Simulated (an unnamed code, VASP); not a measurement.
# Cross-check of Si107C107O (O_C-V_Si) between VASP and the unnamed code

Wanted: the spread between two codes on one cell, functional and k mesh. The cell is taken from a series of runs on this material, whose earlier steps may have relaxed, scaled, displaced or heated it; both programs get it as it stands.

Main program and level: unnamed code; plane waves, with VASP 6.6.1 beside it; r2SCAN.

### Step 1. Set-up

The cell holds 215 atoms: 107 Si, 107 C and 1 O. Cell: a = 13.070 Å, b = 13.070 Å, c = 13.070 Å, α = 90.0°, β = 90.0°, γ = 90.0°. It derives from SiC (SiC (F-43m)). Nearest the centre at fractional (0.542, 0.542, 0.625): O215 at 1.24 Å, Si66 at 2.41 Å, Si104 at 2.41 Å, Si89 at 2.41 Å, C160 at 2.51 Å, C164 at 2.51 Å, C165 at 2.52 Å, C171 at 3.18 Å.

### Step 2. The unnamed code: single point, r2SCAN

The unnamed code runs on its default PAW (the set named soft_2) files.

A single point takes one fixed geometry, so differences don't come from the geometry; what else differs is listed under the comparison.

The input, input.yaml:

```yaml
crystal:
  checkpoint: "../q0_M2.relax_smeared.run"
  host: checkpoint
basis:
  ecutwfc: 500
  xc_grid: 2
hamiltonian:
  xc: r2scan
kpoints:
  mp_grid: { grid: [1, 1, 1] }
magnetization:
  spin_polarized: true
  initial_magnetization: 2
  spin_locking: { lock_magnetization: hard }
scf:
  occupations: { method: fermi_dirac, width: 0.01 }
  max_iter: 60
output:
  forces: true
  eigenvalues: true
  charged_corrections:
    epsilon: 7.06
    static_epsilon: 10.44
    defect_position: [0.541667, 0.541667, 0.625]
  eigenstates: { localisation: true }
  populations: true
  efg: {}
  band_densities: [{ bands: [v1, v1] }, { bands: [c1, c1] }]
  write_density: true
  write_potential: true
  volumetric_format: npy
  elf: true
checkpoint:
  read: "../q0_M2.relax_smeared.run"
  write: "../q0_M2.point.run"
  compress: false
  write_wavefunctions: false
  write_every: 100000
```

Command:

```console
$ dft run input.yaml --threads 12 --pin off --max-ram 56524MiB --backend cuda --events-out ev --progress --plain --runs-dir out --max-vram 78GiB
```

What it wrote:

```text
Warning: the atoms were moved onto the symmetric positions of the space group found under crystal.symmetry.tolerance 1.0e-5 (fractional; no operation is sought that the atoms, as they stand in a round [...]
Warning: at least one further symmetry operation maps every atom of the structure, as the run holds it, onto an atom to within 2.53e-5 (fractional), and is not used: no operation is sought that the at [...]
Warning: This run holds its total moment fixed (magnetization.spin_locking.lock_magnetization: hard) and mixes its density by anderson or broyden (scf.mixing.algorithm, typed or taken by auto). Slabs  [...]
Warning: checkpoint.read: the run can stay near the saved state's solution: 180 site(s) moved relative to the saved geometry (max |Δs| = 6.620e-6 fractional); the SCF starts from the saved state under [...]
[...]
SCF 1 converged in 3 iterations: F = -95935.956785 eV  dr2 = 6.12e-9
[...]
SCF converged after 3 iterations
[...]
spilling = 0.010344 (of n_electrons = 862.000000)
--- Band densities, each state counted as filled ---
[...]
```

Run time: 16 s. Hardware: 1 × NVIDIA GB200 (shared by up to 2 runs) with 12 threads of Arm Neoverse V2, shared host; peak memory 2.3 GiB.

### Step 3. VASP: single point, r2SCAN

The same cell, functional, mesh and smearing now go to VASP, with its own data sets.

Lines of VASP's logs that name or quote its potential files are left out.

The input, INCAR:

```
SYSTEM = Si107C107O
PREC = Accurate
ENCUT = 580
EDIFF = 1E-06
NELM = 200
ISMEAR = -1
SIGMA = 0.01
LREAL = Auto
ALGO = Normal
METAGGA = R2SCAN
LASPH = .TRUE.
NBANDS = 581
ISPIN = 2
MAGMOM = -0 -0 -0 -0 -0 -0 -0 -0 0 -0 -0 0 -0 0 -0 0 -0 0 -0 0 -0 -0 -0 -0 -0 -0 -0 -0 -0 -0 -0 -0 0 -0 -0 0 -0 -0 0 0 -0 -0 0 0 -0 -0 -0 -0 -0 -0 -0 -0 -0 -0 -0 -0 -0 -0 -0 -0 -0 0 0 -0 -0 -0 0 -0 -0 -0 -0 -0 -0 -0 -0 -0 -0 -0 -0 0 -0 -0 0 -0 0 -0 0 -0 -0 -0 0 -0 -0 -0 -0 -0 -0 -0 -0 -0 -0 -0 -0 -0 -0 -0 0 0 0 0 0 0 0 0 0.02 0 -0 -0 0 0 0 -0 -0 0 -0 0.02 0 -0 0 0 0.02 0 0 0 0 -0 0 0 -0 0 0 0.02 0 0 -0 0 -0 0 0.02 -0 0 -0 0 0 0.02 -0 0 0 0 0.31 0 0 0 0.31 0.31 0 -0 0 -0 0 0 -0 0 0 0.02 -0 0 -0 0 0 0 0 -0 0 0 -0 0 0.02 0 0 -0 -0 0 0 0 0 -0 0 0.02 0 -0 -0 -0 0 0 0 0 -0 -0 0 0 -0 -0 0 -0
LORBIT = 11
LWAVE = .FALSE.
LCHARG = .FALSE.
ISIF = 2
NUPDOWN = 2
GGA_COMPAT = .FALSE.
LMIXTAU = .TRUE.
```

The input, POSCAR:

```
Si107C107O
1.0
   13.0696844844      0.0000000000      0.0000000000
    0.0000000000      0.0000000000    -13.0696844844
    0.0000000000     13.0696844844      0.0000000000
Si C O
107 107 1
Direct
    0.9999061314      0.9997510058      0.0001648832
    0.9999066651      0.1664904053      0.1669039451
[... 21 atom lines left out ...]
    0.1670422450      0.4994654598      0.6671925232
[... 27 atom lines left out ...]
    0.4996250153      0.4994682545      0.9997718087
[... 1 atom line left out ...]
    0.3341509971      0.4993524854      0.5025912156
    0.4995015415      0.3339826413      0.5025825755
    0.5001545828      0.4999884826      0.3333605043
    0.3337821170      0.3336217958      0.6676629308
    0.3337828107      0.4990045361      0.8330390040
    0.4991785898      0.3336241327      0.8330397120
[... 4 atom lines left out ...]
    0.3338970145      0.6666099242      0.3341579776
    0.3338943859      0.8325000168      0.5000475209
    0.5003092808      0.6688024016      0.4978521614
[... 1 atom line left out ...]
    0.3341507663      0.6640694304      0.6672991197
[... 1 atom line left out ...]
    0.4995013205      0.6640752337      0.8326806007
    0.5001491851      0.8332950192      0.6666690556
[... 16 atom lines left out ...]
    0.6667699660      0.3337356996      0.3341562774
    0.6689452195      0.5001490743      0.4978669033
    0.8326547521      0.3337367987      0.5000528031
[... 1 atom line left out ...]
    0.6642161928      0.3339902940      0.6673079416
    0.6642082934      0.4993489913      0.8326698608
[... 1 atom line left out ...]
    0.8334467565      0.4999858710      0.6666642847
[... 4 atom lines left out ...]
    0.6669868388      0.6668324586      0.3323107514
    0.6669807172      0.8343515998      0.4998281124
    0.8344977818      0.6668236338      0.4998298739
[... 1 atom line left out ...]
    0.6689412720      0.6687811366      0.6665072687
    0.6667619810      0.8324942697      0.8329177910
    0.8326458074      0.6666016740      0.8329125354
[... 20 atom lines left out ...]
    0.2496754714      0.5832096173      0.5834445466
[... 2 atom lines left out ...]
    0.2493724233      0.4159219408      0.7507419990
[... 20 atom lines left out ...]
    0.5833665016      0.2495162279      0.5834438582
[... 1 atom line left out ...]
    0.4160819938      0.2492156063      0.7507466337
[... 6 atom lines left out ...]
    0.4098617476      0.4096978675      0.5782484470
    0.4190793748      0.5829073975      0.4190570608
    0.5830620447      0.4189114921      0.4190547758
    0.4160794359      0.4159169355      0.9174460959
    0.4098496257      0.5884153609      0.7569641343
    0.5885647610      0.4096925077      0.7569653975
    0.5833652547      0.5832147583      0.9171462091
[... 4 atom lines left out ...]
    0.4190753808      0.7476006922      0.5837452011
[... 1 atom line left out ...]
    0.5840092114      0.7501168167      0.4165417939
[... 3 atom lines left out ...]
    0.5830623527      0.7475995412      0.7477426360
[... 17 atom lines left out ...]
    0.7477551700      0.4189132788      0.5837491073
    0.7502614398      0.5838510624      0.4165478261
[... 3 atom lines left out ...]
    0.7477520473      0.5829007048      0.7477361287
[... 6 atom lines left out ...]
    0.7502541517      0.7501024050      0.5827993123
[... 7 atom lines left out ...]
    0.5966231844      0.5964724671      0.5701717593
```

The input, KPOINTS:

```
Automatic mesh
0
Gamma
1 1 1
0 0 0
```

Potentials, in the order of the species: Si, C and O (PBE family, release 64).

Command:

```console
$ export OMP_NUM_THREADS=3
$ mpirun -np 1 vasp_gam
```

What it wrote:

```text
[banner, memory and clock lines left out]
running    1 mpi-ranks, on    1 nodes
[...]
Offloading initialized ...    1 GPUs detected
[...]
|                                                                             |
|               ----> ADVICE to this user running VASP <----                  |
|                                                                             |
|     You enforced a specific xc type in the INCAR file but a different       |
|     [... a line on the potential file left out ...]
|     I HOPE YOU KNOW WHAT YOU ARE DOING!                                     |
|                                                                             |

 LDA part: xc-table for (None), standard interpolation
 POSCAR, INCAR and KPOINTS ok, starting setup
[...]
entering main loop
       N       E                     dE             d eps       ncg     rms          rms(c)
DAV:   1     0.507149389990E+04    0.50715E+04   -0.49834E+05  2324   0.161E+03
DAV:   2    -0.177540109157E+04   -0.68469E+04   -0.64391E+04  2974   0.307E+02
DAV:   3    -0.237960819597E+04   -0.60421E+03   -0.59688E+03  2832   0.862E+01
DAV:   4    -0.239506010038E+04   -0.15452E+02   -0.15380E+02  2768   0.153E+01
[...]
DAV:  17    -0.207147255769E+04    0.19637E-05   -0.51574E-06  2112   0.307E-03    0.748E-03
DAV:  18    -0.207147255552E+04    0.21718E-05   -0.65503E-06  2208   0.250E-03    0.139E-03
DAV:  19    -0.207147255525E+04    0.27375E-06   -0.61952E-07  1600   0.831E-04
   1 F= -.20714726E+04 E0= -.20714726E+04  d E =-.243666E-11  mag=     1.9998
```

Parts of OUTCAR (step 3):

```text
 magnetization (x)
# of ion       s       p       d       tot
------------------------------------------
    1       -0.000  -0.000   0.000  -0.000
    2       -0.000  -0.000   0.000  -0.000
    3       -0.000  -0.000   0.000  -0.000
    4       -0.000  -0.000   0.000  -0.000
    5       -0.000  -0.000   0.000  -0.000
    6       -0.000  -0.000   0.000  -0.000
[...]
213       -0.000  -0.000   0.000  -0.000
  214        0.000   0.000   0.000   0.000
  215       -0.001   0.000   0.000  -0.000
--------------------------------------------------
tot          0.099   0.960   0.000   1.059
```

The run ends at a pressure of -0.46 GPa, with forces up to 0.037 eV/Å.

### Step 4. Side by side

Known differences besides the potentials themselves: VASP starts from the moments at which the unnamed code ended; VASP keeps PBE cores, the unnamed code makes them for the functional; the cutoff is 500 eV in the unnamed code and 580 eV in VASP (PREC = Accurate, projectors in real space); site moments are counted in spheres of each program's own size. Total energies have different zeros and are not compared.

Both answers:

```
                             quantity  unnamed  VASP  difference
total moment, fixed by the input (μB)    2.00  2.00        0.00
                  moment on C164 (μB)    0.31  0.30       +0.01
                  moment on C165 (μB)    0.31  0.30       +0.01
                  moment on C160 (μB)    0.31  0.30       +0.01
```

The largest component of a force difference here is 24 meV/Å.

### Step 5. Outcome

```yaml
difference_in_moment_on_c164_single_point_r2scan: 0.012 μB
```

**Reading.** The difference in moment on C164 is 0.012 μB (single point, r2SCAN). Such differences can come from data sets, numerical settings and the points named under the comparisons, not from the functional's error against experiment.

[Lines on the potential files, build, host, timing and source positions are cut from VASP's logs without a mark.]

[Logs are printed without paths, hosts, clocks, repeated set-up lines and the standing remarks that a program may print on its own settings, such as how far it seeks lower states.]

[Hosts, paths, dates, database ids (printed as entryN), source tags and the programs' standing remarks are cut or masked in the printed files.]

[VASP runs that did not converge can be left out without a line of their own.]
